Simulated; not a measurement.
Input

```yaml
crystal:
  lattice:
    - [-1.607076888, 1.607076888, 1.607076888]
    - [1.607076888, -1.607076888, 1.607076888]
    - [1.607076888, 1.607076888, -1.607076888]
  atoms:
    - { symbol: Al, position: [0.0, 0.0, 0.0] }
hamiltonian:
  xc: pbesol
  pseudopotentials:
    kind: paw
    paw:
      Al: "pseudopotentials/Al.paw"
basis:
  ecutwfc: 420
  fft_grid_basis: typed
kpoints:
  mp_grid: { grid: [15, 15, 15], shift: [0, 0, 0] }
magnetization:
  spin_polarized: false
scf:
  occupations: { method: fermi_dirac, width: 0.1 }
  lower_state_search: "off"
output:
  stress: true
  write_density: true
  write_potential: true
  elf: true
  volumetric_format: npy
```

and its output:

```
Warning: the record states the generating functional pbe (its physics header spells it `PBE`), which answers neither for hamiltonian.xc's functional nor for the pbesol family's — results may be inconsistent (PPs are generated against a specific XC)
Engine: dft, aarch64-unknown-linux-gnu
Pseudopotentials: kind: paw
Pseudopotential: Al, paw, valence charge 3, recommended cutoff 420 eV (normal) 
Functional definition: PBEsol
  exchange = pbesol_x
  correlation = pbesol_c
Crystal: 1 atoms, lattice volume = 16.602 Å³
Basis set: ecut = 420 eV, 321 PW (Γ)
Bands: 6, of which v1, the nominal top of the filled ones, is band 2 counted from 1 (1 counted from 0)
Symmetry: 48 space group operations
Space group: Im-3m (ITA 229), of the structure as read, at distance tolerance 2.6e-5 Å
k-points: 120 of 3375
Non-local potential: Al, projectors of the file, l = 0: 2, l = 1: 2, l = 2: 1
PAW form: soft (Blöchl's): semilocal exchange-correlation on the pseudo side does not see the compensation charge
PAW frozen core: Al, regenerated for the run's functional, and the local potential with it (the file was generated under x = pbe(κ = 0.804, μ = 0.2195149727645171), c = pbe(β = 0.06672455060314922))
PAW one-centre angular grid: Al, 110 points (default); XC on 64 Gauss nodes
Initial density: superposition of atomic densities (neutral atoms: chi_scale 0, normalization atom), corrected by the library's trained network
Initial wavefunctions: pseudopotential atomic-orbital guess
Functional: x = pbesol(κ = 0.804, μ = 0.12345679012345678), c = pbesol(β = 0.046)
SCF iter   1: F=—  HF=-524.458117 eV  |F-HF|=—  |Δ(HF+E_count)|=         —  Δρ=4.92e-4  dr2=2.10e-5  ethr=1.77e-3  ⟨swp⟩=4.7  Hψ=6252  notcnv=0
SCF iter   2: F=—  HF=-524.458113 eV  |F-HF|=—  |Δ(HF+E_count)|=   3.73e-6  Δρ=2.39e-4  dr2=4.41e-6  ethr=7.00e-7  ⟨swp⟩=1.9  Hψ=1819  notcnv=0
iter 3 did not close the SCF: its close was put off for the readings that it lacked (scf_convergence_deferred on its scf_iter line)
SCF iter   3: F=-524.458113 eV  HF=-524.458113 eV  |F-HF|=1.35e-9  |Δ(HF+E_count)|=   6.20e-7  Δρ=1.52e-5  dr2=2.68e-8  ethr=1.47e-7  ⟨swp⟩=2.2  Hψ=881  notcnv=0
iter 4 did not close the SCF: its close was put off for the readings that it lacked (scf_convergence_deferred on its scf_iter line)
SCF iter   4: F=-524.458113 eV  HF=-524.458113 eV  |F-HF|=2.30e-10  |Δ(HF+E_count)|=  5.01e-11  Δρ=1.74e-6  dr2=3.59e-10  ethr=8.92e-10  ⟨swp⟩=1.4  Hψ=749  notcnv=0
iter 5 did not close the SCF: its close was put off for the readings that it lacked (scf_convergence_deferred on its scf_iter line)
SCF iter   5: F=-524.458113 eV  HF=-524.458113 eV  |F-HF|=1.38e-11  |Δ(HF+E_count)|=  2.06e-10  Δρ=2.72e-7  dr2=1.19e-11  ethr=1.20e-11  ⟨swp⟩=2.0  Hψ=889  notcnv=0
SCF iter   6: F=-524.458113 eV  HF=-524.458113 eV  |F-HF|=4.55e-13  |Δ(HF+E_count)|=  1.33e-11  Δρ=1.28e-8  dr2=2.54e-14  ethr=1.00e-12  ⟨swp⟩=3.7  Hψ=2551  notcnv=0
SCF 1 converged in 6 iterations: F = -524.458113 eV  dr2 = 2.54e-14
SCF converged after 6 iterations
Free energy (F): -524.458113 eV
Harris-Foulkes:  -524.458113 eV  (|F-HF|=4.55e-13)
Internal energy: -524.443955 eV  (E = F + TS)
E sigma→0 (E₀):  -524.451034 eV
Entropy (-TS):   -0.014158 eV (-14.158 meV/atom)
Fermi energy:    7.813206 eV
--- Per-component energies (eV) ---
  E_band       = 10.330191
  E_kinetic    = 22.667649
  E_local      = 9.689223  (includes V_loc(G=0)·N_el)
  E_nonlocal   = 10.537554
  E_hartree    = 0.064196
  E_xc         = -39.352612
  E_vxc        = -29.078900  (∫ρ·V_xc dr)
  E_paw        = -454.700949  (= ΣΔE_a)
  E_vpaw       = -3.613724  (= ΣTr[D̂ρ^β])
  E_aug_tail   = -0.000002  (compensation charges beyond the density's cutoff)
  E_ewald      = -73.368152
  E_core_change = 0.019139  (= ΣΔE_core)
  E_smearing   = -0.014158  (= −TS)
  E_closure    = 0.000000  (closes the sum)
  Σ components = -524.458113   (vs F -524.458113, Δ=0.00e0)
--- Stress (GPa, compression-positive) ---
       -0.119109      -0.000000      -0.000000
        0.000000      -0.119109      -0.000000
        0.000000       0.000000      -0.119109
  P = ⅓ Tr σ = -0.1191 GPa (-1.191 kbar)
--- Band table (eV; the first three rows and the last of 120) ---
  k-point 0: bands = ["-3.2562", "20.9253", "20.9253", "20.9253", "22.3910", "22.3910"]
  k-point 1: bands = ["-3.1290", "19.4159", "20.0608", "20.4306", "21.8773", "22.9298"]
  k-point 2: bands = ["-2.7478", "16.7995", "18.9177", "19.4156", "20.8799", "21.9890"]
  k-point 119: bands = ["8.5735", "9.7314", "9.7314", "10.8577", "11.6846", "13.7018"]
```

Cost: the PBEsol equation of state behind this took 0.73 s (wall time) on 2 threads of Arm Neoverse V1. The host was shared with other jobs. The program was a development build.
